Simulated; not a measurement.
# Ge3Cl2: start and end of a relaxation

The guess for Ge3Cl2 was proposed by analogy with related compounds (P-3m1, No. 164). Its size is a guess.

start.xyz

```xyz
5
Lattice="3.9000 0.0000 0.0000 -1.9500 3.3775 0.0000 0.0000 0.0000 8.8000" Properties=species:S:1:pos:R:3 pbc="T T T"
Ge    1.9500    1.1258    4.0480
Ge    0.0000    2.2517    4.7520
Ge    0.0000    0.0000    0.0000
Cl    0.0000    2.2517    1.4520
Cl    1.9500    1.1258    7.3480
```

Computed with an electronic-structure code, DFT PBE, scalar-relativistic, plane waves, PAW. Cutoff 420 eV, Gaussian smearing, Γ-centred meshes. Cell and atoms relax first on a coarse mesh, the cell is then made exact in the group found at 0.06 to 0.08 Å, and last on a converged mesh; the steps can't lower the symmetry of their start. No spin polarisation.

end.xyz

```xyz
5
Lattice="4.0119 0.0000 0.0000 -2.0060 3.4744 0.0000 0.0000 0.0000 11.9096" Properties=species:S:1:pos:R:3 pbc="T T T"
Ge    2.0060    1.1581    5.6102
Ge    0.0000    2.3163    6.2994
Ge    0.0000    0.0000    0.0000
Cl    0.0000    2.3163    1.4321
Cl    2.0060    1.1581   10.4775
```

The symmetry stays P-3m1 (No. 164). The volume per atom grows by 43.2 %, from 23.2 to 33.2 Å³. The shortest distance goes from 2.36 Å (Ge–Ge) to 2.42 Å (Ge–Ge). The ratio c/a of the conventional cell changes by a factor of 1.32.

```yaml
Volume_per_atom: 33.2 Å³
Density: 2.9 g/cm³
Energy_over_the_elements: −0.29 eV/atom
Gap_on_the_12×12×4_mesh_of_the_5-atom_cell: 0 eV (the bands overlap slightly)
```

Energies over the elements count from the elements' standard structures at the same level (Cl₂ as a molecule), with no fitted energy shifts.

The last run used Gaussian smearing of 0.10 eV. No dispersion correction is applied, so the spacing and binding between layers, chains or molecules are poorly described. The zero gap may come from the functional, which often closes small gaps, or the cell may be a true semimetal. Symmetry constrained the relaxation, so the result can be a saddle point. Another cell of the same search, in P-3m1, lies 170 meV/atom lower, so this cell isn't the stable form at this level.

Time and hardware: 3 of the runs behind this (PBE cell relaxation; inputs of 5 to 10 atoms) took 48 s to 6.8 min of wall time each, on one thread of Intel Xeon Platinum 8259CL (Skylake/Cascade Lake). Launch command: `dft run input.yaml --threads 1 --pin off --max-ram 2560MiB --backend cpu --events-out ev --progress --plain --runs-dir out`. The hosts were shared with other jobs. The program was a development build.
